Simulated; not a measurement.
**Be₃Se₂S (Imm2) at 2 levels of theory**

One geometry, relaxed with PBE; plane waves with PAW potentials, scalar-relativistic. No spin polarisation. Gaps are the least over mesh and band path; pressure is positive in compression.

```
Be Se S
1.0
    -1.79535    5.38534    2.53683
     1.79535   -5.38534    2.53683
     1.79535    5.38534   -2.53683
Be Se S
3 2 1
Direct
  0.40107 0.24117 0.15990
  0.08127 0.24117 0.84010
  0.76729 0.26729 0.50000
  0.33479 0.00024 0.33455
  0.66569 0.00024 0.66545
  0.99988 0.99988 0.00000
```

| level | cutoff (eV) | k mesh | gap (eV) | pressure (GPa) |
| --- | --- | --- | --- | --- |
| PBE | 420 | 8×8×8 | 2.68 | 0.0 |

Question: What comes out on the same cell with r2SCAN?

Answer:
```tsv
level	cutoff (eV)	k mesh	gap (eV)	pressure (GPa)
r2SCAN	500	8×8×8	3.14	-0.6
```

The cell was found from a proposed guess, not taken from experiment.

Cost: 4 of the runs behind this (inputs of 6 atoms) took 9.2 s to 3 min of wall time each, on one thread of Intel Xeon 6975P-C (Granite Rapids). The hosts were shared with other jobs. The program was a development build.
